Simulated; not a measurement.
# What DFT gives for Mg3Sb2

```
CELL_PARAMETERS angstrom
6.51298 0.00000 0.00000
0.00000 6.51298 0.00000
0.00000 0.00000 6.51298
ATOMIC_POSITIONS crystal
Mg 0.00000 0.50000 0.50000
Mg 0.00000 0.50000 0.00000
Mg 0.50000 0.00000 0.50000
Mg 0.00000 0.00000 0.50000
Mg 0.50000 0.00000 0.00000
Mg 0.50000 0.50000 0.00000
Sb 0.25000 0.25000 0.25000
Sb 0.25000 0.75000 0.75000
Sb 0.75000 0.75000 0.25000
Sb 0.75000 0.25000 0.75000
```

Single point with PBE, no spin polarisation. Cutoff 420 eV, PAW datasets, 4×4×4 Γ-centred k mesh, gaussian filling (width 0.0382 eV).

Describe some of the short contacts.

Mg–Sb at 2.82 Å: least valence density 0.18 e/Å³ and ELF 0.20 there, a closed-shell (ionic or weak) contact. Mg–Mg at 3.26 Å: least valence density 0.09 e/Å³ and ELF 0.29 there. These are pseudo-fields; inside the PAW spheres they differ from the all-electron ones.

Which element gives electrons and which takes them?

Bader charges in e: Mg +1.49, Sb -2.23. In the mean Mg gives up most and Sb takes most.

What is the band gap?

The gap is 0.47 eV, indirect (the least direct gap found is 0.51 eV).

What does the stress say?

The pressure is 3.2 GPa (compression positive), so with the atoms held at these fractions the cell would first expand.

Origin: a known structure type with other elements, at an estimated volume, so it need not be a known compound. Caveats: no spin-orbit coupling, which can shift this gap by tenths of an eV.

Run time: the run behind this (10 atoms in its input) took 1.8 min (wall time) on one thread (processor not recorded). The program was a development build.
